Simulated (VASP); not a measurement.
GeS2: single point with HF

Crystal: GeS2.

```
CELL_PARAMETERS angstrom
0.00000 3.08798 3.08798
3.08798 0.00000 3.08798
3.08798 3.08798 0.00000
ATOMIC_POSITIONS crystal
Ge 0.00000 0.00000 0.00000
S 0.25000 0.25000 0.25000
S 0.75000 0.75000 0.75000
```

The cell was built by a generator and needn't be a form met in nature.

```
Program                            : VASP 6.6.1
Task                               : single point
Functional                         : HF
Potentials or basis                : VASP PAW PBE potentials, release 64 (Ge_d, S)
Cutoff                             : 520 eV
k mesh                             : 4 × 4 × 4
Occupations                        : fermi-dirac, width 0.02 eV
Spin                               : no spin polarisation
Dipole correction                  : no
Exchange at q = 0                  : truncated
Grid for exact exchange (PRECFOCK) : Normal
Further INCAR settings             : ALGO = Normal; EDIFF = 1e-07; NBANDS = 20
```

```
Pressure               : 0.5 GPa
Band gap on the k mesh : none (metal or under the smearing width)
```

Levels at points of the mesh, in eV from the Fermi level:
```tsv
k point	band 9	band 10	band 11	band 12	band 13	band 14	band 15	band 16	band 17	band 18
(0.00, 0.00, 0.00)	-7.33	-7.33	-5.84	-4.16	-4.16	-4.16	5.68	5.68	5.68	10.50
(0.50, 0.00, 0.00)	-7.35	-7.35	-6.13	-5.73	-5.73	3.58	8.97	8.97	11.77	11.89
(0.50, 0.50, 0.00)	-10.06	-10.06	-3.36	0.52	0.52	1.71	7.58	10.71	10.71	11.80
```

Wall time 15 min on 1 thread of Intel(R) Xeon(R) 6975P-C (Granite Rapids), on a shared host, peak memory 0.19 GiB.

Caveat: the k mesh is coarse (spacing up to 0.44 Å⁻¹), so the values aren't converged, least of all with exact exchange; the PAW data sets were made with another functional, which shifts forces and pressure a little.
